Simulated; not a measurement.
Free-standing sheet of PtSeS (a trial structure of the 1H type), relaxed with PBE+D3(BJ):

```xyz
3
Lattice="3.4773 0.0000 0.0000 -1.7387 3.0115 0.0000 0.0000 0.0000 32.0000" Properties=species:S:1:pos:R:3 pbc="T T F"
Pt    0.0000    0.0000   16.1020
S     0.0000    2.0076   17.4276
Se    0.0000    2.0076   14.4705
```

Method: DFT PBE+D3(BJ), scalar-relativistic, plane waves, PAW. Cutoff 420 eV; k points 15×15×1 on the computed 3-atom cell (Γ-centred); Gaussian smearing, width 0.10 eV; no spin polarisation. No periodic images along c.

For this level, the band gap on the sampled k points is none (metal) and the work function is 5.05 eV (top face), 4.70 eV (bottom face).

Question: What does r2SCAN give at the same atoms (15×15×1 mesh, 500 eV)?

Answer: Band gap on the sampled k points none (metal or semimetal); work function 5.18 eV (top face), 4.84 eV (bottom face).

Spin-orbit coupling is left out, which matters for the bands of heavy elements.

Wall time of the runs with 3 atoms in the input: r2SCAN single point, 82 s; PBE+D3(BJ) single point, 2.4 min. They ran on one thread (processor not recorded). The times give a sense of scale, and aren't a controlled comparison. The program was a development build.
